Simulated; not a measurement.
# As: the change of energy less free atoms and pressure with volume scale

All results are calculated. Periodic Kohn-Sham DFT of a crystal at fixed atoms, scaled to volume_scale times the given cell; pressure positive in compression, energy less spherical unpolarised free atoms, largest_vzz the field gradient of largest size among the nuclei.

The cell before it is scaled or strained (space group Pm-3m, No. 221):
```
CELL_PARAMETERS angstrom
2.72930 0.00000 0.00000
0.00000 2.72930 0.00000
0.00000 0.00000 2.72930
ATOMIC_POSITIONS crystal
As 0.00000 0.00000 0.00000
```

Settings of every row: method all-electron LAPW; functional PBE; relativity scalar; k mesh 13x13x13; filling fermi-dirac; smearing width 0.03 eV; basis error target 0.5 meV/atom; nucleus gaussian.

Atom start moment: 0 on all atoms.

Limits: the cell comes from a prototype or a list of computed structures and needn't be the stable phase.

| row | volume scale | V (Å³/atom) | energy less free atoms (eV/atom) | pressure (GPa) |
| --- | --- | --- | --- | --- |
| 1 | 0.9405 | 19.121 | -4.5459 | 5.797 |
| 2 | 0.98 | 19.924 | -4.5645 | 1.762 |
| 3 | 1 | 20.331 | ? | ? |
| 4 | 1.02 | 20.737 | -4.5648 | -1.509 |
| 5 | 1.06 | 21.551 | -4.5504 | -4.067 |

Question: what energy less free atoms and pressure should row 3 give?

Worked fit of energy less free atoms. Take u = (V_r/V)^(2/3) − 1 with V_r = 20.331 Å³ an atom, which is twice the finite (Eulerian) strain; such expansions in the strain, on which the Birch-Murnaghan equation of state is built, carry the rest volume and the bulk modulus. The shown rows have u = 0.04175, 0.01357, -0.0131, -0.03811. Least squares give energy less free atoms = −4.56672 + 0.0133 × u + 11.61 × u² eV/atom; a straight line predicts inner rows, each left out in turn, worse (root mean square 0.012 against 0.00022 eV/atom). The rows lie off it by 0.0000, -0.0001, 0.0001, 0.0000. Its lowest point lies at u = -0.0006, or V = 20.35 Å³ an atom, and the curvature there gives the bulk modulus at fixed shape and fractions, B = (4/9)(1 + u)² E″(u)/V = 81.2 GPa. The withheld row has u = 0, so the fit gives −4.56672 + 0.0133 × (0) + 11.61 × (0)² = -4.5667 eV/atom.

The calculation gave -4.5667 eV/atom. The fit meets it to the printed digit.

Worked fit of pressure. Take u = (V_r/V)^(2/3) − 1 with V_r = 20.331 Å³ an atom, which is twice the finite (Eulerian) strain; such expansions in the strain, on which the Birch-Murnaghan equation of state is built, carry the rest volume and the bulk modulus. The shown rows have u = 0.04175, 0.01357, -0.0131, -0.03811. Least squares give pressure = 0.0297 + 122.155 × u + 383.59 × u² GPa; a straight line predicts inner rows, each left out in turn, worse (root mean square 0.39 against 0.0093 GPa). The rows lie off it by -0.001, 0.004, -0.004, 0.002. The pressure vanishes at u = -0.0002, or V = 20.34 Å³ an atom, and there the bulk modulus at fixed shape and fractions is B = −V dP/dV = (2/3)(1 + u) dP/du = 81.3 GPa. The withheld row has u = 0, so the fit gives 0.0297 + 122.155 × (0) + 383.59 × (0)² = 0.030 GPa.

The calculation gave 0.032 GPa. The fit lies 0.002 GPa (6.3 % of the value, 0.02 % of the column's range) below it; its largest miss of a shown row is 0.004 GPa.

Timing: 5 timed runs behind this took 6.2 to 11 s of wall time each (median 6.3 s), on one thread of Arm Neoverse V1. Launch command: `dft run input.yaml --threads 1 --pin off --max-ram 2048MiB --backend cpu --events-out ev --progress --plain --runs-dir out`. The hosts were shared with other jobs. The program was a development build.
